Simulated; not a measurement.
# EuSnP: the cost of one run

All numbers below are computed with an electronic-structure code (DFT PBE, scalar-relativistic, plane waves, PAW).

1 further run of the same task is left out (set aside as unsound or not needed).

## 1. The system as given

The cell holds 23 atoms (Eu8P8Sn7): a = 8.541 Å, b = 8.541 Å, c = 8.730 Å, α = 90.00°, β = 90.00°, γ = 90.00°.

Structure file:

```
Eu Sn P
1.0
     8.54140    0.00000    0.00000
     0.00000   -8.54140    0.00000
     0.00000    0.00000   -8.73040
Eu Sn P
8 7 8
Direct
  0.25000 0.50000 0.33189
  0.25000 0.00000 0.33189
  0.75000 0.50000 0.33189
  0.75000 0.00000 0.33189
  0.50000 0.25000 0.66811
  0.50000 0.75000 0.66811
  0.00000 0.25000 0.66811
  0.00000 0.75000 0.66811
  0.25000 0.50000 0.95138
  0.75000 0.00000 0.95138
  0.75000 0.50000 0.95138
  0.00000 0.25000 0.04862
  0.00000 0.75000 0.04862
  0.50000 0.25000 0.04862
  0.50000 0.75000 0.04862
  0.25000 0.50000 0.66311
  0.25000 0.00000 0.66311
  0.75000 0.50000 0.66311
  0.75000 0.00000 0.66311
  0.00000 0.25000 0.33689
  0.00000 0.75000 0.33689
  0.50000 0.25000 0.33689
  0.50000 0.75000 0.33689
```

The host was relaxed before at PBE: a = 4.271 Å, b = 4.271 Å, c = 8.730 Å, α = 90.00°, β = 90.00°, γ = 90.00° (conventional cell), 26.539 Å³/atom.

Places, in fractions of the supercell: a vacancy on Sn at (0.250, 0.000, 0.951). The start keeps the symmetry of the ideal site.

## 2. The perfect crystal in the supercell of 24 atoms

The input, input.yaml:

```yaml
crystal:
  lattice:
    - [8.541395708, 0.0, 0.0]
    - [0.0, -8.541395708, 0.0]
    - [0.0, 0.0, -8.7303995712]
  atoms:
    - { symbol: Eu, position: [0.25, 0.5, 0.3318850441], spin: 7.28 }
    - { symbol: Eu, position: [0.25, 1.0, 0.3318850441], spin: 7.28 }
    - { symbol: Eu, position: [0.75, 0.5, 0.3318850441], spin: 7.28 }
    - { symbol: Eu, position: [0.75, 1.0, 0.3318850441], spin: 7.28 }
    - { symbol: Eu, position: [0.5, 0.25, 0.6681149559], spin: 7.28 }
    - { symbol: Eu, position: [0.5, 0.75, 0.6681149559], spin: 7.28 }
    - { symbol: Eu, position: [0.0, 0.25, 0.6681149559], spin: 7.28 }
    - { symbol: Eu, position: [0.0, 0.75, 0.6681149559], spin: 7.28 }
    - { symbol: Sn, position: [0.25, 0.0, 0.9513765354] }
    - { symbol: Sn, position: [0.25, 0.5, 0.9513765354] }
    - { symbol: Sn, position: [0.75, 0.0, 0.9513765354] }
    - { symbol: Sn, position: [0.75, 0.5, 0.9513765354] }
    - { symbol: Sn, position: [0.0, 0.25, 0.0486234646] }
    - { symbol: Sn, position: [0.0, 0.75, 0.0486234646] }
    - { symbol: Sn, position: [0.5, 0.25, 0.0486234646] }
    - { symbol: Sn, position: [0.5, 0.75, 0.0486234646] }
    - { symbol: P, position: [0.25, 0.5, 0.6631141329] }
    - { symbol: P, position: [0.25, 1.0, 0.6631141329] }
    - { symbol: P, position: [0.75, 0.5, 0.6631141329] }
    - { symbol: P, position: [0.75, 1.0, 0.6631141329] }
    - { symbol: P, position: [0.0, 0.25, 0.3368858671] }
    - { symbol: P, position: [0.0, 0.75, 0.3368858671] }
    - { symbol: P, position: [0.5, 0.25, 0.3368858671] }
    - { symbol: P, position: [0.5, 0.75, 0.3368858671] }
basis:
  ecutwfc: 420
  xc_grid: 2
kpoints:
  mp_grid: { grid: [3, 3, 3], shift: [0.0, 0.0, 0.0] }
hamiltonian:
  xc: pbe
scf:
  occupations: { method: gaussian, width: 0.05 }
  lower_state_search: "off"
output:
  forces: true
  stress: true
  eigenvalues: true
  populations: true
  write_density: true
  write_potential: true
  elf: true
  volumetric_format: npy
magnetization:
  spin_polarized: true
```

Started as:

```
dft run input.yaml --threads 8 --pin off --max-ram 14336MiB --backend cpu --events-out ev --progress --plain --runs-dir out
```

**Question.** How long does this run take on 8 threads of AMD EPYC 7R43 (Zen 3), shared host, and how much memory does it need?

About 65 s, with a peak of 4.6 GiB.
